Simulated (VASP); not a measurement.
**LaGaO3 in VASP: how settings move the PBE single point**

Aim: see what changed inputs do to the PBE single point of LaGaO3, cubic perovskite, under +1.5 % biaxial strain in x and y, free along z. This is a trial cell built on a prototype, not taken from a measured structure, and it needn't be the compound's ground state.

The runs shown are made with VASP 6.6.1. PAW datasets, plane waves. No spin polarisation (in the reference). The prototype was imposed, so other structures may be more stable.

### 1 The cell

The cell comes from an earlier relaxation with r2SCAN in another program, then strained, with the atoms relaxed again. Some of the altered inputs switch spin polarisation on.

Space group P4/mmm (No. 123), tetragonal; a = 3.936 Å, c = 3.836 Å in the conventional setting, 11.89 Å³ an atom. La has 12 O at 2.75–2.78 Å; Ga has 6 O at 1.92–1.97 Å; O has 2 Ga at 1.92 Å and 4 La at 2.78 Å; O has 2 Ga at 1.97 Å and 4 La at 2.75 Å.

The structure in full:

```
CELL_PARAMETERS angstrom
3.93632 0.00000 0.00000
0.00000 3.93632 0.00000
0.00000 0.00000 3.83635
ATOMIC_POSITIONS crystal
La 0.00000 0.00000 0.00000
Ga 0.50000 0.50000 0.50000
O 0.50000 0.50000 0.00000
O 0.50000 0.00000 0.50000
O 0.00000 0.50000 0.50000
```

### 2 The reference run

The input, INCAR:

```
ENCUT = 520.000000
SIGMA = 0.020000
EDIFF = 1.00e-07
GGA = PE
PREC = Accurate
IBRION = -1
ISIF = 2
ISMEAR = -1
NBANDS = 29
NELM = 120
NSW = 0
LASPH = .TRUE.
LCHARG = .FALSE.
LWAVE = .FALSE.
LREAL = .FALSE.
```

The input, KPOINTS:

```
KPOINTS created by Atomic Simulation Environment
0
Gamma
6 6 6
0 0 0
```

The input, POSCAR:

```
La Ga O
 1.0000000000000000
     3.9363241814999999    0.0000000000000000    0.0000000000000000
     0.0000000000000000    3.9363241814999999    0.0000000000000000
     0.0000000000000000    0.0000000000000000    3.8363505597000001
 La  Ga  O
   1   1   3
Cartesian
  0.0000000000000000  0.0000000000000000  0.0000000000000000
  1.9681620907499997  1.9681620907499997  1.9181752798500000
  1.9681620907499997  1.9681620907499997  0.0000000000000000
  1.9681620907499997  0.0000000000000000  1.9181752798500000
  0.0000000000000000  1.9681620907499997  1.9181752798500000
```

A file KPOINTS_OPT adds named points for the levels; it doesn't enter the self-consistent loop.

Potentials: the recommended PBE PAW datasets, 42 valence electrons.

Started as:

```bash
$ mpirun -np 1 vasp_std
```

### 3 Try 1

INCAR, as its differences from that of step 2:

```diff
@@ -2,3 +2,2 @@
 SIGMA = 0.020000
-EDIFF = 1.00e-07
 GGA = PE
@@ -15 +14,3 @@
 LREAL = .FALSE.
+IVDW = 12
+EDIFF = 1e-06
```

KPOINTS is that of step 2.

POSCAR is that of step 2.

### 4 Try 2

The input, INCAR:

```
ENCUT = 520.000000
EDIFF = 1.00e-07
GGA = PE
PREC = Accurate
IBRION = -1
ISIF = 2
NBANDS = 29
NSW = 0
LASPH = .TRUE.
LCHARG = .FALSE.
LWAVE = .FALSE.
LREAL = .FALSE.
ISPIN = 2
MAGMOM = -2 2 -2 2 2
ISMEAR = 1
SIGMA = 0.01
NELM = 52
```

The input, KPOINTS:

```
KPOINTS created by Atomic Simulation Environment
0
Monkhorst-Pack
6 6 6
0 0 0
```

POSCAR is that of step 2.

### 5 Try 3

INCAR, as its differences from that of step 2:

```diff
@@ -15 +15,2 @@
 LREAL = .FALSE.
+IVDW = 10
```

KPOINTS is that of step 2.

POSCAR is that of step 2.

### 6 Try 4

INCAR, as its differences from that of step 2:

```diff
@@ -9,3 +9,2 @@
 NBANDS = 29
-NELM = 120
 NSW = 0
@@ -15 +14,5 @@
 LREAL = .FALSE.
+NELM = 86
+IMIX = 1
+AMIX = 3.0
+BMIX = 0.0001
```

KPOINTS is that of step 2.

POSCAR is that of step 2.

Before running it: what results should come out? Wanted: for each run, changed; ending; energy change; pressure; electronic steps; usable.

**Answer**, as computed:

| run | changed | ending | energy change (meV/atom) | pressure (GPa) | gap on the mesh (eV; negative: overlap) | electronic steps | time | usable |
| --- | --- | --- | --- | --- | --- | --- | --- | --- |
| ref. | – | converged | 0 | 2.0 | 3.16 | 17 | 97 s | yes |
| 1 | IVDW = 12, EDIFF = 1e-06 | converged | – | -1.6 | 3.16 | 14 | 83 s | yes |
| 2 | ISPIN = 2, MAGMOM = -2 2 -2 2 2, ISMEAR = 1, SIGMA = 0.01, NELM = 52, shifted mesh | converged | 0.0 | 2.0 | – | 17 | 98 s | yes |
| 3 | IVDW = 10 | converged | – | -2.6 | 3.16 | 17 | 86 s | yes |
| 4 | IMIX = 1, AMIX = 3, BMIX = 0.0001 | crashed | – | – | – | 8 | 40 s | no |

**Reading.** Of 4 altered inputs, 1 gave no result, 3 gave usable results.

Timing: 5 timed runs behind this (inputs of 5 atoms; 1 unconverged or failed) lasted 40 to 98 s of wall time each (median 86 s), on one MPI rank of Intel Xeon Platinum 8488C. Among them: PBE single point, 97 s. The hosts were shared, so the times are rough.
